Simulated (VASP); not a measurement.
# Bi2S in VASP: further runs

Runs on Bi2S. Level: PBE+D3(BJ). Tasks: single point.

Program: VASP 6.6.1. These are calculated values, not measurements. Logs are shortened: lines on timing, memory, paths and dates and some standing lists are left out, and cuts for length are marked.

### 1 The cell of the first run

The cell holds a slab with vacuum, 3 atoms: a = 4.279 Å, b = 4.279 Å, c = 18.747 Å, α = 90.00°, β = 90.00°, γ = 120.00°.

The cell was built by a generator and needn't be a form met in nature.

### 2 Single point, PBE+D3(BJ), collinear spin, typed start

The input, INCAR:

```
PREC = Accurate
ENCUT = 520
EDIFF = 1E-6
ISMEAR = 0
SIGMA = 0.05
LREAL = F
LASPH = T
NELM = 150
ALGO = Fast
ISIF = 2
LWAVE = F
LCHARG = F
ISPIN = 2
MAGMOM = 0 0 2
LORBIT = 11
LDIPOL = T
IDIPOL = 3
DIPOL = 0.5 0.5 0.312
GGA = PE
IVDW = 12
NBANDS = 29
```

The input, KPOINTS:

```
regular mesh
0
Gamma
  6 6 1
```

The input, POSCAR:

```
Bi2S
1.0
    4.2790191370      0.0000000000      0.0000000000
   -2.1395095685      3.7057392760      0.0000000000
    0.0000000000      0.0000000000     18.7471505502
Bi S
2 1
Direct
    0.3333333333      0.6666666667      0.3065612843
    0.6666666667      0.3333333333      0.2133657587
    0.8888888889      0.1111111111      0.4159112356
```

Potentials or basis: VASP PAW PBE potentials, release 64 (Bi_d, S).

Started as:

```console
$ cat potpaw_PBE.64/Bi_d/POTCAR potpaw_PBE.64/S/POTCAR > POTCAR
$ mpirun -np 1 vasp_std > vasp.out
```

OUTCAR:

```text
PREC = Accurate
   ENCUT = 520
   EDIFF = 1E-6
   ISMEAR = 0
   LREAL = F
   LASPH = T
   NELM = 150
   ISIF = 2
   ISPIN = 2
   LORBIT = 11
   GGA = PE
   IVDW = 12
 IVDW          = 12

 ion  position               nearest neighbor table
   1  0.333  0.667  0.307-   3 2.99   3 2.99   2 3.03   2 3.03   2 3.03
   2  0.667  0.333  0.213-   1 3.03   1 3.03   1 3.03
   3  0.889  0.111  0.416-   1 2.99   1 2.99

  LATTYP: Found a hexagonal cell.
 ALAT       =     4.2790191370
 C/A-ratio  =     4.3811794128

  Lattice vectors:

 A1 = (   4.2790191370,   0.0000000000,   0.0000000000)
 A2 = (  -2.1395095685,   3.7057392760,   0.0000000000)
 A3 = (   0.0000000000,   0.0000000000,  18.7471505502)

Analysis of symmetry for initial positions (statically):
=====================================================================
 Subroutine PRICEL returns:
 Original cell was already a primitive cell.

 Routine SETGRP: Setting up the symmetry group for a
 hexagonal supercell.

 Subroutine GETGRP returns: Found  2 space group operations
 (whereof  2 operations were pure point group operations)
 out of a pool of 24 trial point group operations.

The static configuration has the point symmetry C_1h.

Analysis of symmetry for dynamics (positions and initial velocities):
=====================================================================
 Subroutine PRICEL returns:
 Original cell was already a primitive cell.

 Routine SETGRP: Setting up the symmetry group for a
 hexagonal supercell.

 Subroutine GETGRP returns: Found  2 space group operations
 (whereof  2 operations were pure point group operations)
 out of a pool of 24 trial point group operations.

The dynamic configuration has the point symmetry C_1h.

Analysis of structural, dynamic, and magnetic symmetry:
=====================================================================
 Subroutine PRICEL returns:
 Original cell was already a primitive cell.

 Routine SETGRP: Setting up the symmetry group for a
 hexagonal supercell.

 Subroutine GETGRP returns: Found  2 space group operations
 (whereof  2 operations were pure point group operations)
 out of a pool of 24 trial point group operations.

The overall configuration has the point symmetry C_1h.

 Subroutine INISYM returns: Found  2 space group operations
 (whereof  2 operations are pure point group operations),
 and found     1 'primitive' translations

----------------------------------------------------------------------------------------

                                     Primitive cell

  volume of cell :     297.2722

  direct lattice vectors                    reciprocal lattice vectors
     4.279019137  0.000000000  0.000000000     0.233698417  0.134925844  0.000000000
    -2.139509568  3.705739276  0.000000000     0.000000000  0.269851688  0.000000000
     0.000000000  0.000000000 18.747150550     0.000000000  0.000000000  0.053341440

  length of vectors
     4.279019137  4.279019137 18.747150550     0.269851688  0.269851688  0.053341440

  position of ions in fractional coordinates (direct lattice)
     0.333333333  0.666666667  0.306561284
     0.666666667  0.333333333  0.213365759
     0.888888889  0.111111111  0.415911236

  ion indices of the primitive-cell ions
   primitive index   ion index
                 1           1
                 2           2
                 3           3

----------------------------------------------------------------------------------------

 KPOINTS: regular mesh

Automatic generation of k-mesh.
 Grid dimensions read from file:
 generate k-points for:    6    6    1

 Generating k-lattice:

  Cartesian coordinates                     Fractional coordinates (reciprocal lattice)
     0.038949736  0.022487641  0.000000000     0.166666667  0.000000000  0.000000000
     0.000000000  0.044975281  0.000000000     0.000000000  0.166666667  0.000000000
     0.000000000  0.000000000  0.053341440     0.000000000  0.000000000  1.000000000

  Length of vectors
     0.044975281  0.044975281  0.053341440

  Shift w.r.t. Gamma in fractional coordinates (k-lattice)
     0.000000000  0.000000000  0.000000000

 Subroutine IBZKPT returns following result:
 ===========================================

 Found     13 irreducible k-points:

 Following reciprocal coordinates:
            Coordinates               Weight
  0.000000  0.000000  0.000000      1.000000
  0.166667  0.000000  0.000000      4.000000
 -0.166667  0.166667  0.000000      2.000000
  0.333333 -0.000000  0.000000      4.000000
 -0.333333  0.333333  0.000000      2.000000
  0.500000  0.000000  0.000000      2.000000
  0.500000  0.500000  0.000000      1.000000
  0.166667  0.166667  0.000000      2.000000
 -0.166667  0.333333  0.000000      4.000000
  0.333333  0.166667  0.000000      4.000000
 -0.166667  0.500000  0.000000      4.000000
  0.500000  0.333333  0.000000      4.000000
  0.333333  0.333333  0.000000      2.000000
   k-points           NKPTS =     13   k-points in BZ     NKDIM =     13   number of bands    NBANDS=     29
   number of dos      NEDOS =    301   number of ions     NIONS =      3
   total plane-waves  NPLWV = 143360
   dimension x,y,z NGX =    32 NGY =   32 NGZ =  140
   dimension x,y,z NGXF=    64 NGYF=   64 NGZF=  280
   ions per type =               2   1
   NGX,Y,Z   is equivalent  to a cutoff of  12.43, 12.43, 12.41 a.u.
   NGXF,Y,Z  is equivalent  to a cutoff of  24.86, 24.86, 24.83 a.u.
 SYSTEM =  unknown system
   PREC   = accura    normal or accurate (medium, high low for compatibility)
   ISTART =      0    job   : 0-new  1-cont  2-samecut
   ICHARG =      2    charge: 1-file 2-atom 10-const
   ISPIN  =      2    spin polarized calculation?
   LNONCOLLINEAR =      F non collinear calculations
   LSORBIT =      F    spin-orbit coupling
   LASPH  =      T    aspherical Exc in radial PAW
   ENCUT  =  520.0 eV  38.22 Ry    6.18 a.u.   7.96  7.96 34.86*2*pi/ulx,y,z
   NELM   =    150;   NELMIN=  2; NELMDL= -5     # of ELM steps
   EDIFF  = 0.1E-05   stopping-criterion for ELM
   LREAL  =      F    real-space projection
   EDIFFG = 0.1E-04   stopping-criterion for IOM
   NSW    =      0    number of steps for IOM
   IBRION =     -1    ionic relax: 0-MD 1-quasi-New 2-CG
   NFREE  =      0    steps in history (QN), initial steepest desc. (CG)
   ISIF   =      2    stress and relaxation
   ISYM   =      2    0-nonsym 1-usesym 2-fastsym
   POTIM  = 0.5000    time-step for ionic-motion
   TEBEG  =    0.0;   TEEND  =   0.0 temperature during run
   PSTRESS=    0.0 pullay stress
   NELECT =      36.0000    total number of electrons
   NUPDOWN=      -1.0000    fix difference up-down
   EMIN   =  10.00;   EMAX   =-10.00  energy-range for DOS
   EFERMI =   0.00;   METHOD = LEGACY
   ISMEAR =     0;   SIGMA  =   0.05  broadening in eV -4-tet -1-fermi 0-gaus
   EFERMI_NEDOS =   21; number of points for ismear=-14 and -15
   IALGO  =     68    algorithm
   IMIX   =      4    mixing-type and parameters
     AMIX     =   0.40;   BMIX     =  1.00
     AMIX_MAG =   1.60;   BMIX_MAG =  1.00
  volume/ion in A,a.u.               =      99.09       668.70
  Fermi-wavevector in a.u.,A,eV,Ry     =   0.809949  1.530581  8.925653  0.656017
  Thomas-Fermi vector in A             =   1.919034
   LORBIT       =     11    0 simple, 1 ext, 2 COOP (PROOUT), +10 PAW based schemes
   GGA     = PE    functional components
   LHFCALC =     F    Hartree Fock is set to
   AEXX    =    0.0000 exact exchange contribution
   IVDW    =    12    specifies the selected vdW correction
   LEPSILON=     F    determine dielectric tensor
   LRPA    =     F    only Hartree local field effects (RPA)
 spin polarized calculation
 RMM-DIIS sequential band-by-band and
 Gauss-broadening in eV      SIGMA  =   0.05
  energy-cutoff  :      520.00
  volume of cell :      297.27
 maximum number of plane-waves:      8038
   NGX = 15   NGY = 15   NGZ = 69

 number of electron      36.0000011 magnetization       0.1277819

 dipolmoment           0.000000      0.000000      0.197310 electrons x Angstroem

 Free energy of the ion-electron system (eV)
  ---------------------------------------------------
  ext. energy  EPLUGINS =         0.00000000
  ---------------------------------------------------
  free energy    TOTEN  =       -10.10131429 eV

  energy without entropy =      -10.09576660  energy(sigma->0) =      -10.09854044

 E-fermi :  -2.2287     XC(G=0):  -3.6875

 val. band max:       -2.2563477947   @ k =   0.3333   0.3333   0.0000
 cond. band min:      -2.2225123285   @ k =   0.1667   0.0000   0.0000
 fundamental gap:      0.0338354662
 Fermi energy:        -2.2286877376

 spin component 1

 k-point     1 :       0.0000    0.0000    0.0000
  band No.  band energies     occupation
      1     -25.0518      1.00000
      2     -25.0514      1.00000
      3     -24.9345      1.00000
      4     -24.9306      1.00000
      5     -24.9294      1.00000
      6     -24.6808      1.00000
[... 383 lines left out ...]
      6     -24.7419      1.00000
[... 21 lines left out ...]
     28       6.3877      0.00000
     29       6.5748      0.00000
 Fermi energy:        -2.2286877376

 spin component 2

 k-point     1 :       0.0000    0.0000    0.0000
  band No.  band energies     occupation
      1     -25.0512      1.00000
      2     -25.0510      1.00000
      3     -24.9346      1.00000
      4     -24.9304      1.00000
      5     -24.9290      1.00000
      6     -24.6790      1.00000
[... 405 lines left out ...]
     28       6.0258      0.00000
     29       6.5457      0.00000

------------------------ aborting loop because EDIFF is reached ----------------------------------------

 vacuum level on the upper side and lower side of the slab       (xc-potential included)         1.096        -1.091

 Edisp (eV)   -0.71854

 E8    (eV) :    -0.3535

  FORCE on cell =-STRESS in cart. coord.  units (eV):
  Direction    XX          YY          ZZ          XY          YZ          ZX
  --------------------------------------------------------------------------------------
  -------------------------------------------------------------------------------------
  Total      -1.59542    -2.48274    -1.71785    -0.76844    -0.31202     0.54043
  in kB      -8.59866   -13.38095    -9.25852    -4.14158    -1.68164     2.91269
  external pressure =      -10.41 kB  Pullay stress =        0.00 kB

 VOLUME and BASIS-vectors are now :
 -----------------------------------------------------------------------------
  energy-cutoff  :      520.00
  volume of cell :      297.27
      direct lattice vectors                 reciprocal lattice vectors
     4.279019137  0.000000000  0.000000000     0.233698417  0.134925844  0.000000000
    -2.139509568  3.705739276  0.000000000     0.000000000  0.269851688  0.000000000
     0.000000000  0.000000000 18.747150550     0.000000000  0.000000000  0.053341440

 POSITION                                       TOTAL-FORCE (eV/Angst)
 -----------------------------------------------------------------------------------
     -0.00000      2.47049      5.74715         0.428424     -0.247351      2.172947
      2.13951      1.23525      4.00000        -0.373664      0.215735     -0.729689
      3.56585      0.41175      7.79715        -0.054760      0.031616     -1.443258
 -----------------------------------------------------------------------------------
    total drift:                                0.000138     -0.000080      0.002597

  FREE ENERGIE OF THE ION-ELECTRON SYSTEM (eV)
  ---------------------------------------------------
  free  energy   TOTEN  =       -10.8198582706 eV

  energy  without entropy=      -10.8143105825  energy(sigma->0) =      -10.81708443

 vacuum level on the upper side and lower side of the slab         4.442         2.191

 total charge

# of ion       s       p       d       tot
------------------------------------------
    1        1.532   1.227   9.941  12.701
    2        1.524   1.381   9.904  12.809
    3        1.387   2.149   0.000   3.537
--------------------------------------------------
tot          4.444   4.758  19.845  29.046

 magnetization (x)

# of ion       s       p       d       tot
------------------------------------------
    1        0.003  -0.006   0.000  -0.003
    2       -0.000   0.008  -0.000   0.008
    3        0.002   0.071   0.000   0.073
--------------------------------------------------
tot          0.004   0.073   0.000   0.078
```

Wall time 8.4 min (1 thread of Intel Xeon Platinum 8259CL at 2.50GHz (Skylake/Cascade Lake), shared host); peak memory 0.58 GiB.

What came out:

```
Free energy                                           : -10.8199 eV
Largest force                                         : 2.229 eV/Å
Band gap on the k mesh                                : none (metal or under the smearing width)
Net moment                                            : 0.13 μB per cell
Site moments                                          : Bi -0.00, +0.01; S +0.07 μB
Valence electrons inside the program's atomic spheres : Bi 12.70, 12.81; S 3.54
Dispersion energy per atom                            : -0.240 eV
```

Forces on the atoms (eV/Å):
```
Bi   0.428 -0.247  2.173
Bi  -0.374  0.216 -0.730
S   -0.055  0.032 -1.443
```

Caveat: spin-orbit coupling is left out, which moves the levels of the heavy elements.

### 3 Single point, PBE+D3(BJ), collinear spin, typed start

The input, INCAR:

```
SYSTEM = Bi2S
PREC = Accurate
ENCUT = 520
EDIFF = 1E-6
ISMEAR = 0
SIGMA = 0.05
LREAL = .False.
LASPH = .True.
NELM = 150
ALGO = Normal
ISIF = 2
LWAVE = .False.
LCHARG = .False.
ISPIN = 2
MAGMOM = 0 0 2
LORBIT = 11
LDIPOL = .True.
IDIPOL = 3
DIPOL = 0.5 0.5 0.330
GGA = PE
IVDW = 12
NBANDS = 29
```

The input, KPOINTS:

```
regular mesh
0
Gamma
  6 6 1
  0 0 0
```

POSCAR: that of step 2 with these lines changed.

```diff
@@ -10,2 +10,2 @@
     0.6666666667      0.3333333333      0.2133657587
-    0.8888888889      0.1111111111      0.4159112356
+    0.6666666667      0.3333333333      0.4713863329
```

Potentials or basis: VASP PAW PBE potentials, release 64 (Bi_d, S).

Started as:

```console
$ cat potpaw_PBE.64/Bi_d/POTCAR potpaw_PBE.64/S/POTCAR > POTCAR
$ mpirun -np 1 vasp_std > vasp.out
```

Wall time 3.3 min (1 thread of Intel Xeon Platinum 8259CL at 2.50GHz (Skylake/Cascade Lake), shared host); peak memory 0.53 GiB.

Results (log left out):

```yaml
Free_energy: -9.7673 eV
Largest_force: 0.759 eV/Å
Band_gap_on_the_k_mesh: none (metal or under the smearing width)
Net_moment: 1.89 μB per cell
Site_moments: Bi +0.02, +0.07; S +1.03 μB
Valence_electrons_inside_the_program's_atomic_spheres: Bi 12.76, 12.82; S 3.49
Dispersion_energy_per_atom: -0.215 eV
```

Forces in eV/Å, atoms in the order of the input:
```
Bi   0.000  0.000  0.759
Bi   0.000  0.000 -0.319
S    0.000  0.000 -0.440
```

Levels at points of the mesh, in eV from the Fermi level:
Spin up:
```tsv
k point	band 16	band 17	band 18	band 19	band 20	band 21	band 22	band 23
(0.00, 0.00, 0.00)	-0.95	-0.33	0.24	0.24	1.24	2.81	2.81	4.05
(0.50, 0.00, 0.00)	-1.46	-1.37	-1.21	-1.06	1.70	2.60	3.47	5.34
```
Spin down:
```csv
k point,band 14,band 15,band 16,band 17,band 18,band 19,band 20,band 21
"(0.00, 0.00, 0.00)",-0.96,0.08,0.26,0.26,0.74,0.74,1.47,2.85
"(0.50, 0.00, 0.00)",-2.97,-1.64,-1.23,-0.45,0.01,0.44,1.79,2.70
```

Caveat: spin-orbit coupling is left out, which moves the levels of the heavy elements.
